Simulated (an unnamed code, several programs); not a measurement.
CsCaF3, cubic perovskite, relaxed with r2SCAN in the unnamed code (plane waves, PAW): the symmetry is Pm-3m (No. 221, cubic); a = 4.516 Å in the conventional setting, 18.42 Å³ an atom. Cs is surrounded by 12 F at 3.19 Å; Ca is surrounded by 6 F at 2.26 Å; F is surrounded by 2 Ca at 2.26 Å and 4 Cs at 3.19 Å. The cell was then scaled with its shape and fractional coordinates held. The cell comes from a prototype generator: it can be a known phase or a hypothetical one. Spin polarisation is off.

```tsv
V (Å³/atom)	E (meV/atom)
17.316	13.05
18.421	0.00
18.974	2.56
19.526	9.94
```

(1) Pass a cubic E = c₀ + c₁u + c₂u² + c₃u³, with u = V − 18.559 Å³, through these points.

(2) Where is the minimum, and what bulk modulus follows?

(3) Predict the energy and the pressure at the withheld volume, 17.868 Å³.

## Answers

(1) c₀ = 0.14, c₁ = +2.247, c₂ = 9.039, c₃ = -0.9074 (meV and Å³).

(2) dE/du = 0 at u = -0.122, so V₀ = 18.44 Å³. B = V₀ d²E/dV² = 18.44 × (2c₂ + 6c₃u) = 18.44 × 18.742 = 346 meV/Å³, and 1 meV/Å³ is 0.16022 GPa: 55 GPa. A third-order Birch-Murnaghan fit to all five points gives 18.43 Å³ and 55 GPa.

(3) With u = -0.691: E ≈ 3.20 meV and P = −dE/dV ≈ +1.85 GPa. The run gives 3.13 meV and, from its stress, +1.84 GPa.

Cost: 5 of the runs behind this (r2SCAN single point; inputs of 5 atoms) took 4.7 to 5.2 s of wall time each (median 4.9 s), on 2 threads of Arm Neoverse V1. Launch command: `dft run input.yaml --threads 2 --pin off --max-ram 3686MiB --backend cpu --events-out ev --progress --plain --runs-dir out`. The hosts were shared with other jobs. The unnamed code was a development build.
